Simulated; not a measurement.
All numbers below come from an electronic-structure code, DFT PBE, scalar-relativistic, plane waves, PAW. Cutoff 420 eV, Γ-centred meshes of about 0.25 Å⁻¹ or finer for metals and 0.3 Å⁻¹ for insulators (2π included), Gaussian smearing. No spin polarisation.

Relaxed structures of Sn3As2, with energies over the first row. Coordination counts As atoms around Sn (those within 1.25 times the shortest such distance or 1.15 times the sum of covalent radii; a slash parts the counts of unlike sites).

```json
{"#": "1", "form": "anti-tetradymite type, R-3m", "sites": "Sn 6c, 3a; As 6c", "V (Å³/atom)": "26.5", "coordination": "Sn 3/6", "ΔE (meV/atom)": "0"}
{"#": "2", "form": "P6_3/mmc", "sites": "Sn 4f, 2a; As 4f", "V (Å³/atom)": "29.3", "coordination": "Sn 3/6", "ΔE (meV/atom)": "67"}
```

A further structure, relaxed alike:

```xyz
5
Lattice="4.2635 0.0000 0.0000 0.0000 4.2635 0.0000 0.0000 0.0000 7.5291" Properties=species:S:1:pos:R:3 pbc="T T T"
Sn    0.0000    2.1317    2.5353
Sn    2.1317    0.0000    4.9938
Sn    2.1317    2.1317    0.0000
As    2.1317    0.0000    2.1554
As    0.0000    2.1317    5.3737
```

Question: Place it among the others.

Answer: It is the highest, 119 meV/atom above row 1, with space group P-4m2 (No. 115) and 27.4 Å³/atom. Counting As atoms around Sn, this cell has Sn 4/5 and row 1 has Sn 3/6. Sn on a site of symmetry 2mm is surrounded by 1 As at 2.84 Å, 4 As at 3.04 Å and 2 Sn at 3.31 Å; Sn on a site of symmetry -4m2 is surrounded by 4 As at 3.03 Å and 4 Sn at 3.31 Å; around As lie 1 Sn at 2.84 Å and 6 Sn at 3.03–3.04 Å.

With atoms moved at random, row 2 (by 52 meV/atom) fell into a lower structure and row 1 came back. The further cell had no clear such test and can be a saddle point.

Cost: 3 of the runs behind this (PBE cell relaxation; inputs of 5 to 10 atoms) took 92 s to 2.7 min of wall time each, on one thread of Intel Xeon 6975P-C (Granite Rapids). Launch command: `dft run input.yaml --threads 1 --pin off --max-ram 2560MiB --backend cpu --events-out ev --progress --plain --runs-dir out`. The hosts were shared with other jobs. The program was a development build.
